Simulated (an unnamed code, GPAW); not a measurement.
# TlSbTe₂ with GLLB-SC from a Python script

These are simulated results from GPAW 26.7.0, not measurements. The cell was built from a prototype and was relaxed with r2SCAN in plane waves (unnamed code). It may be hypothetical. All runs are without spin polarisation.

It is trigonal, R-3m (No. 166); a = 4.469 Å, c = 23.710 Å in the conventional setting, 34.18 Å³ an atom. Tl has 6 Te at 3.41 Å; Sb has 6 Te at 3.10 Å; Te has 3 Sb at 3.10 Å and 3 Tl at 3.41 Å.

GLLB-SC is a model potential. Its fundamental gap is the Kohn-Sham gap plus a derivative discontinuity, which the script evaluates at the band edges among the listed k points. Its total energy isn't variational and serves nothing here.

Input script:

```python
import json
from ase import Atoms
from gpaw import GPAW, PW, FermiDirac

atoms = Atoms(['Tl', 'Sb', 'Te', 'Te'],
              cell=[[2.23455756, 1.29012241, 7.90316824], [-2.23455756, 1.29012241, 7.90316824], [0.0, -2.58024481, 7.90316824]],
              scaled_positions=[[1.0, 0.0, 0.0], [0.5, 0.5, 0.5], [0.239203054, 0.239203054, 0.239203054], [0.760796946, 0.760796946, 0.760796946]],
              pbc=True)
calc = GPAW(mode=PW(400), xc='GLLBSC', kpts={'size': (4, 4, 4), 'gamma': True},
            occupations=FermiDirac(0.02), maxiter=100, legacy_gpaw=True, txt='gpaw.txt')
atoms.calc = calc
res = {'energy': atoms.get_potential_energy(force_consistent=True)}
res['electrons'] = calc.get_number_of_electrons()
res['k'] = calc.get_ibz_k_points().tolist()
res['levels'] = [calc.get_eigenvalues(kpt=i).tolist() for i in range(len(res['k']))]
points = [[0.0, 0.0, 0.0], [0.5, 0.5, 0.5], [0.815568, 0.184432, 0.5], [0.5, -0.184432, 0.184432], [0.5, 0.0, 0.0], [0.342216, -0.342216, 0.0], [0.657784, 0.0, 0.342216], [0.5, 0.0, 0.5]]
bands = calc.fixed_density(kpts=points, symmetry='off', nbands=round(res['electrons']) // 2 + 6, convergence={'bands': -2}, txt='bands.txt')
res['points'] = [bands.get_eigenvalues(kpt=i).tolist() for i in range(len(points))]
homo, lumo = bands.get_homo_lumo()
potential = calc.hamiltonian.xc.response.calculate_discontinuity_potential(homo, lumo)
res['discontinuity'] = bands.hamiltonian.xc.response.calculate_discontinuity(potential)
json.dump(res, open('results.json', 'w'))
print('free energy (eV):', round(res['energy'], 5))
```

Command: `python run.py`.

The log gpaw.txt, trimmed, then the last line on the terminal. An iter line gives the energy in eV and the logarithms of the changes of orbitals (plane waves alone) and density (c: converged):

```
___ ___ ___ _ _ _
 |   |   |_  | | | |

 | | | | | . | | | |

 |__ |  _|___|_____|  26.7.0
 |___|_|

Input parameters:
  kpts: {gamma: True,
         size: (4, 4, 4)}
  maxiter: 100
  mode: {ecut: 400.0,
         name: pw}
  occupations: {fixmagmom: False,
                name: fermi-dirac,
                width: 0.02}
  xc: GLLBSC

System changes: positions, numbers, cell, pbc, initial_charges, initial_magmoms

Initialize ...

species:
  Tl:
    name:    Thallium
    Z:       81.0
    valence: 13
    core:    68
    charge:  0.0  # [|e|]
    compensation charges:
      type: gauss
      rc: 0.38  # [Å]
      lmax: 2
    cutoffs:
      filter: 2.11  # [Å]
      core: 2.55  # [Å]
    projectors
    | kind |    occ | energy [eV] | rcut [Å] |

    |------|--------|-------------|----------|

    |   6s |  2.000 |      -9.910 |    1.212 |

    |   6p |  1.000 |      -2.880 |    1.270 |

    |   5d | 10.000 |     -16.502 |    1.191 |

    |    s |        |      17.302 |    1.212 |

    |    p |        |      24.332 |    1.270 |

    |    d |        |      10.709 |    1.191 |

    Using partial waves for Tl as LCAO basis

  Sb:
    name:    Antimony
    Z:       51.0
    valence: 15
    core:    36
    charge:  0.0  # [|e|]
    compensation charges:
      type: gauss
      rc: 0.36  # [Å]
      lmax: 2
    cutoffs:
      filter: 2.23  # [Å]
      core: 2.23  # [Å]
    projectors
    | kind |    occ | energy [eV] | rcut [Å] |

    |------|--------|-------------|----------|

    |   5s |  2.000 |     -14.453 |    1.154 |

    |   5p |  3.000 |      -6.823 |    1.233 |

    |   4d | 10.000 |     -35.067 |    1.196 |

    |    s |        |      12.758 |    1.154 |

    |    p |        |      20.389 |    1.233 |

    |    d |        |      -7.855 |    1.196 |

    Using partial waves for Sb as LCAO basis

  Te:
    name:    Tellurium
    Z:       52.0
    valence: 6
    core:    46
    charge:  0.0  # [|e|]
    compensation charges:
      type: gauss
      rc: 0.36  # [Å]
      lmax: 2
    cutoffs:
      filter: 2.09  # [Å]
      core: 3.17  # [Å]
    projectors
    | kind |    occ | energy [eV] | rcut [Å] |

    |------|--------|-------------|----------|

    |   5s |  2.000 |     -17.259 |    1.180 |

    |   5p |  4.000 |      -8.515 |    1.196 |

    |    s |        |       9.952 |    1.180 |

    |    p |        |      18.697 |    1.196 |

    |    d |        |       0.000 |    1.238 |

    Using partial waves for Te as LCAO basis

Reference energy: -1095528.267770  # eV

Spin-paired calculation

Convergence criteria:
 Maximum [total energy] change in last 3 cyles: 0.0005 eV / valence electron
 Maximum integral of absolute [dens]ity change: 0.0001 electrons / valence electron
 Maximum integral of absolute [eigenst]ate change: 4e-08 eV^2 / valence electron
 Maximum number of scf [iter]ations: 100
 (Square brackets indicate name in SCF output, whereas a 'c' in
 the SCF output indicates the quantity has converged.)

Symmetries present (total): 4

  ( 1  0  0)  ( 0  1  0)  ( 0 -1  0)  (-1  0  0)
  ( 0  1  0)  ( 1  0  0)  (-1  0  0)  ( 0 -1  0)
  ( 0  0  1)  ( 0  0  1)  ( 0  0 -1)  ( 0  0 -1)

64 k-points: 4 x 4 x 4 Monkhorst-Pack grid + [1/8,1/8,1/8]
24 k-points in the irreducible part of the Brillouin zone
       k-points in crystal coordinates                weights
   0:     0.00000000    0.00000000    0.00000000          1/64
   1:     0.00000000    0.00000000    0.25000000          2/64
   2:     0.00000000    0.00000000    0.50000000          1/64
   3:     0.25000000   -0.25000000    0.00000000          2/64
   4:     0.25000000   -0.25000000    0.25000000          4/64
   5:     0.25000000   -0.25000000    0.50000000          2/64
   6:     0.25000000    0.00000000   -0.25000000          4/64
   7:     0.25000000    0.00000000    0.00000000          4/64
   8:     0.25000000    0.00000000    0.25000000          4/64
   9:     0.25000000    0.00000000    0.50000000          4/64
          ...
  23:     0.50000000    0.50000000    0.50000000          1/64

Wave functions: Plane wave expansion
  Cutoff energy: 400.000 eV
  Number of coefficients (min, max): 2467, 2513
  Pulay-stress correction: 0.000000 eV/Ang^3 (de/decut=0.000000)
  Using FFTW library
  ScaLapack parameters: grid=1x1, blocksize=None
  Wavefunction extrapolation:
    Improved wavefunction reuse through dual PAW basis

Occupation numbers: Fermi-Dirac:
  width: 0.0200  # eV

Eigensolver
   Davidson(niter=2)

Densities:
  Coarse grid: 40*40*40 grid
  Fine grid: 80*80*80 grid
  Total Charge: 0.000000

Density mixing:
  Method: separate
  Backend: msr1
  Linear mixing parameter: 0.05
  old densities: 10
  Width of damping distribution: 1.1
  Damping of long wavelength oscillations: 20

Hamiltonian:
  XC and Coulomb potentials evaluated on a 80*80*80 grid
  Using the GLLBSC Exchange-Correlation functional
  External potential:
    NoExternalPotential

XC parameters: GLLBSC functional being used consists of
  -----------------------------------------------------------------------
  | Weight | Module     | Description                                   |

  -----------------------------------------------------------------------
  |  1.000 | SCREENING  | GGA_X_PBE_SOL with 2 nearest neighbor stencil |

  |  1.000 | RESPONSE   | eps=0.0500 eV                                 |

  |  1.000 | XC         | GGA_C_PBE_SOL with 2 nearest neighbor stencil |

  -----------------------------------------------------------------------

Total number of cores used: 1

Number of atoms: 4
Number of atomic orbitals: 26
Number of bands in calculation: 26
Number of valence electrons: 40
Bands to converge: occupied

... initialized

Initializing position-dependent things.

Density initialized from atomic densities
Creating initial wave functions:
  26 bands from LCAO basis set
Positions:
   0 Tl     2.234558    1.290122    7.903168    ( 0.0000,  0.0000,  0.0000)
   1 Sb     0.000000    0.000000   11.854752    ( 0.0000,  0.0000,  0.0000)
   2 Te     0.000000    0.000000    5.671386    ( 0.0000,  0.0000,  0.0000)
   3 Te     0.000000    0.000000   18.038119    ( 0.0000,  0.0000,  0.0000)

Unit cell:
           periodic     x           y           z      points  spacing
  1. axis:    yes    2.234558    1.290122    7.903168    40     0.0955
  2. axis:    yes   -2.234558    1.290122    7.903168    40     0.0955
  3. axis:    yes    0.000000   -2.580245    7.903168    40     0.0955

  Lengths:   8.313707   8.313707   8.313707
  Angles:   31.183355  31.183355  31.183355

Effective grid spacing dv^(1/3) = 0.1288

iter:   1   -16.030066
iter:   2   -16.032155   -0.83  -1.32
iter:   3   -17.808700   -1.02  -1.30
iter:   4   -15.659161   -1.31  -1.22
iter:   5   -15.817277   -2.46  -1.72
iter:   6   -16.007018   -2.18  -1.70
iter:   7   -15.873224   -2.67  -1.68
iter:   8   -15.883343   -3.53  -1.96
iter:   9   -15.887594c  -4.23  -2.30
iter:  10   -15.898329c  -3.89  -2.29
iter:  11   -15.892920c  -4.91  -2.65
iter:  12   -15.886684c  -4.76  -2.70
iter:  13   -15.876428c  -4.84  -2.99
iter:  14   -15.876843c  -6.06  -3.47
iter:  15   -15.876159c  -7.01  -3.97
iter:  16   -15.876755c  -7.35  -4.36c
iter:  17   -15.876406c  -8.32c -4.61c

Converged after 17 iterations.

Energy contributions relative to reference atoms: (reference = -1095528.267770)

Kinetic:        +68.894063
Potential:      -64.380383
External:        +0.000000
XC:             -19.033494
Entropy (-ST):   -0.000003
Local:           -1.356590
SIC:             +0.000000
--------------------------
Free energy:    -15.876407
Extrapolated:   -15.876406

GLLBSC response reference energy: 4.91274 eV (from HOMO)

Showing only first 2 kpts
 Kpt  Band  Eigenvalues  Occupancy
  0    18      3.69114    2.00000
  0    19      4.91278    1.99947
  0    20      5.24213    0.00053
  0    21      5.96744    0.00000

  1    18      3.52483    2.00000
  1    19      4.25924    2.00000
  1    20      6.27611    0.00000
  1    21      6.78719    0.00000

Fermi level: 5.07745

Gap: 0.329 eV
Transition (v -> c):
  (s=0, k=0, n=19, [0.00, 0.00, 0.00]) -> (s=0, k=0, n=20, [0.00, 0.00, 0.00])
No difference between direct/indirect transitions

free energy (eV): -15.87641
```

The gap in the log is over the mesh alone; results.json adds the listed points. GLLB-SC gives a gap of 0.48 eV (0.329 eV Kohn-Sham over the listed points plus 0.151 eV discontinuity). On the same cell, plane-wave PBE (unnamed code, 6×6×6 k points and the special points) gives a gap of 0.15 eV and r2SCAN a gap of 0.31 eV; on shared hosts these took about 12 and 26 core-seconds on the 4-atom cell. Spin-orbit coupling, left out in all these runs, can cut or reorder the gap by tenths of an eV, up to about 1 eV with Pb or Bi.

Spin-orbit coupling is left out; in compounds of Pb, Bi, Tl or Hg it can lower a gap by up to about 1 eV, split its edges or invert the bands.
